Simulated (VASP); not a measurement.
A run of VASP 6.6.1:

File INCAR:

```
PREC = Accurate
ENCUT = 520
EDIFF = 1E-6
ISMEAR = -1
SIGMA = 0.02
LREAL = F
LASPH = T
NELM = 100
ALGO = Normal
ISIF = 2
LWAVE = F
LCHARG = F
GGA = PE
NBANDS = 21
```

File KPOINTS:

```
regular mesh
0
Gamma
  6 6 6
```

Contents of POSCAR:

```
PbI2
1.0
    0.0000000000      3.9640504157      3.9640504157
    3.9640504157      0.0000000000      3.9640504157
    3.9640504157      3.9640504157      0.0000000000
Pb I
1 2
Direct
    0.0000000000      0.0000000000      0.0000000000
    0.2500000000      0.2500000000      0.2500000000
    0.7500000000      0.7500000000      0.7500000000
```

Potentials or basis: VASP PAW PBE potentials, release 64 (Pb_d, I).

Launch:

```bash
$ cat potpaw_PBE.64/Pb_d/POTCAR potpaw_PBE.64/I/POTCAR > POTCAR
$ mpirun -np 1 vasp_std > vasp.out
```

Hardware: 1 thread of Intel(R) Xeon(R) Platinum 8488C (Sapphire Rapids) (shared host).

Q: Estimate the wall time of this run.

A: It took 53 s on 1 thread of Intel(R) Xeon(R) Platinum 8488C (Sapphire Rapids), with other jobs on the host, peak memory 0.26 GiB. Counts: scf iterations 13, k points 16.
